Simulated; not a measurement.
# TlCl2: the cost of one run

Computed with an electronic-structure code (DFT PBE+D3(BJ), scalar-relativistic, plane waves, PAW, unless a step's input says otherwise).

**1. The structure to begin with**

It takes space group I4_1/a (No. 88, tetragonal). Conventional cell: a = 7.043 Å, b = 7.043 Å, c = 15.385 Å, α = 90.00°, β = 90.00°, γ = 90.00°. Around Tl (site symmetry -4) lie 8 Cl at 3.26 to 3.31 Å. Tl (site symmetry -4) has 4 Cl at 2.46 Å as nearest neighbours. Around Cl (site symmetry 1) lie 3 Tl at 2.46 to 3.31 Å.

Structure file:

```xyz
12
Lattice="-3.5217 3.5217 7.6925 3.5217 -3.5217 7.6925 3.5217 3.5217 -7.6925" Properties=species:S:1:pos:R:3 pbc="T T T"
Tl    3.5217    0.0000    3.8462
Tl    0.0000    0.0000    7.6925
Tl    0.0000    3.5217    3.8462
Tl    0.0000    0.0000    0.0000
Cl    1.7051    4.6876    2.5033
Cl    2.3559   -1.8167    6.3495
Cl    1.1658    5.3384   -1.3429
Cl    1.8167   -1.1658   10.1958
Cl    1.7051    1.1658    1.3429
Cl    2.3559    1.7051   -2.5033
Cl    1.1658    1.8167    5.1891
Cl    1.8167    2.3559    9.0354
```

Source of the structure: the Materials Project (structure only).

(A quick probe on a coarse mesh, which set the mesh and smearing, is not shown.)

**3. Full relaxation**

input.yaml reads:

```yaml
crystal:
  lattice:
    - [-3.5217397719, 3.5217397719, 7.6924583583]
    - [3.5217397719, -3.5217397719, 7.6924583583]
    - [3.5217397719, 3.5217397719, -7.6924583583]
  atoms:
    - { symbol: Tl, position: [0.25, 0.75, 0.5] }
    - { symbol: Tl, position: [0.5, 0.5, 0.0] }
    - { symbol: Tl, position: [0.75, 0.25, 0.5] }
    - { symbol: Tl, position: [0.0, 0.0, 0.0] }
    - { symbol: Cl, position: [0.82822899, 0.40479275, 0.90759708] }
    - { symbol: Cl, position: [0.15479275, 0.74719567, 0.07656376] }
    - { symbol: Cl, position: [0.67063191, 0.07822899, 0.92343624] }
    - { symbol: Cl, position: [0.49719567, 0.92063191, 0.09240292] }
    - { symbol: Cl, position: [0.25280433, 0.32936809, 0.40759708] }
    - { symbol: Cl, position: [0.07936809, 0.17177101, 0.57656376] }
    - { symbol: Cl, position: [0.59520725, 0.50280433, 0.42343624] }
    - { symbol: Cl, position: [0.92177101, 0.84520725, 0.59240292] }
basis:
  ecutwfc: 420
kpoints:
  mp_grid: { grid: [6, 6, 6] }
hamiltonian:
  xc: pbe
  dispersion: d3bj
scf:
  occupations: { method: gaussian, width: 0.02 }
output:
  forces: true
  stress: true
  eigenvalues: true
relax:
  adjacent_minimum: "off"
  f_tol: 0.005
  max_steps: 80
  cell: { stress_tol: 0.05 }
```

What time and memory should one allow on 4 threads of an Arm CPU, shared host?

About 56 s, with a peak of 1.3 GiB.
